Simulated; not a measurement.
Input of a run:

input.yaml

```yaml
crystal:
  lattice:
    - [3.40621514, 0.0, 0.0]
    - [0.0, 3.40621514, 0.0]
    - [0.0, 0.0, 10.75728372]
  atoms:
    - { symbol: W, position: [0.5, 0.5, 0.5] }
    - { symbol: S, position: [0.5, 0.5, 0.91552355] }
    - { symbol: S, position: [0.5, 0.5, 0.08447645] }
kpoints:
  mp_grid: { grid: [8, 8, 3] }
  band_path:
    path:
      - [0.0, 0.0, 0.0]
      - [0.0, 0.5, 0.0]
      - [0.5, 0.5, 0.0]
      - [0.0, 0.0, 0.0]
      - [0.0, 0.0, 0.5]
      - [0.0, 0.5, 0.5]
      - [0.5, 0.5, 0.5]
      - [0.0, 0.0, 0.5]
    npoints: 6
scf:
  occupations: { method: fermi_dirac, width: 0.05 }
hamiltonian:
  xc: r2scan
  pseudopotentials: { kind: all_electron, lapw: { basis_error: 0.002 } }
output:
  forces: true
  stress: true
  eigenvalues: true
```

Potentials or basis: all-electron LAPW, scalar-relativistic.

Launch:

```bash
$ dft run input.yaml --threads 2 --pin off --max-ram 6144MiB --backend cpu --events-out ev --progress --plain --runs-dir out
```

Estimate the pressure.

-7.2 GPa.

Estimate the band gap along the path.

none (metal or under the smearing width).

Levels at the corners of the path, in eV from the Fermi level:
| point | band 33 | band 34 | band 35 | band 36 | band 37 | band 38 |
| --- | --- | --- | --- | --- | --- | --- |
| Γ | -3.08 | -1.54 | -0.25 | 0.87 | 0.87 | 1.28 |
| X | -2.09 | -1.51 | -0.85 | 0.15 | 0.91 | 1.03 |
| M | -1.21 | -0.89 | -0.89 | -0.43 | -0.43 | 0.51 |
| Γ | -3.08 | -1.54 | -0.25 | 0.87 | 0.87 | 1.28 |
| Z | -3.08 | -1.54 | -0.33 | 0.88 | 0.88 | 1.28 |
| R | -2.10 | -1.49 | -0.89 | 0.11 | 0.91 | 1.03 |
| A | -1.21 | -0.88 | -0.88 | -0.46 | -0.46 | 0.49 |
| Z | -3.08 | -1.54 | -0.33 | 0.88 | 0.88 | 1.28 |

Caveat: spin-orbit coupling is left out, which moves the levels of the heavy elements; forces of over 1 eV/Å show positions far from the minimum, so gaps and moduli don't describe the material at rest.

Timing: the r2SCAN band structure behind this (3 atoms in its input) took 57 s (wall time) on 2 threads of Arm Neoverse V1, with a peak memory of 0.67 GiB. The host was shared with other jobs. The program was a development build.
